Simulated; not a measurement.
Method: DFT PBE, scalar-relativistic, plane waves, PAW, and for the lanthanide a 4f-in-core norm-conserving potential. Settings: cutoff 770 eV, Γ-centred meshes spaced at most about 0.3 Å⁻¹, and about 0.25 Å⁻¹ or finer for metals (2π included), Gaussian smearing. No spin polarisation.

Each guess is relaxed in cell and atoms at zero pressure, on a coarse mesh first where it starts far from rest and then on a converged one. The steps can't lower the symmetry of the start, but it can rise. Energies are static (0 K, no zero-point motion).

Two unrelaxed guesses for SrErAs3:

A.

```yaml
crystal:
  lattice:
    - [4.72018, 0.00000, 0.00000]
    - [0.00000, 4.72018, 0.00000]
    - [0.00000, 0.00000, 4.72018]
  atoms:
    - { symbol: Sr, position: [0.00000, 0.00000, 0.00000] }
    - { symbol: Er, position: [0.50000, 0.50000, 0.50000] }
    - { symbol: As, position: [0.00000, 0.50000, 0.50000] }
    - { symbol: As, position: [0.50000, 0.00000, 0.50000] }
    - { symbol: As, position: [0.50000, 0.50000, 0.00000] }
```

B.

```yaml
crystal:
  lattice:
    - [3.16454, 1.82705, 4.46469]
    - [-3.16454, 1.82705, 4.46469]
    - [0.00000, -3.65409, 4.46469]
  atoms:
    - { symbol: Sr, position: [0.50000, 0.50000, 0.50000] }
    - { symbol: Er, position: [0.00000, 0.00000, 0.00000] }
    - { symbol: As, position: [0.00000, 0.00000, 0.50000] }
    - { symbol: As, position: [0.50000, 0.00000, 0.00000] }
    - { symbol: As, position: [0.00000, 0.50000, 0.00000] }
```

Question: Which guess leads to the lower structure, and by how much?

Answer: B ends lower, by 259 meV/atom. A: Pm-3m at 21.0 Å³/atom → Pm-3m (cubic perovskite type) at 30.7 Å³/atom; B: R-3m at 31.0 Å³/atom → R-3m at 29.8 Å³/atom. Counting As atoms around Er and Sr (those within 1.25 times the shortest such distance or 1.15 times the sum of covalent radii, 1.27 where that leaves under three; the shortest distance is added where it exceeds 1.18 times the sum of covalent radii), the end of A has Sr 12 from 3.8 Å, Er 6 and the end of B has Sr 6, Er 6. End of A. Conventional cell: a = 5.356 Å. Sr is surrounded by 12 As at 3.79 Å; around Er lie 6 As at 2.68 Å; As has 2 Er at 2.68 Å, 4 Sr at 3.79 Å and 8 As at 3.79 Å. End of B. Conventional cell: a = 6.368 Å, c = 12.711 Å. Sr has 6 As at 3.18 Å; Er is surrounded by 6 As at 2.80 Å; As has 2 Er at 2.80 Å, 4 As at 3.18 Å and 2 Sr at 3.18 Å.

Ends held by symmetry can be saddle points.

The lanthanide is trivalent by construction, without f bands, f moments or other valences.
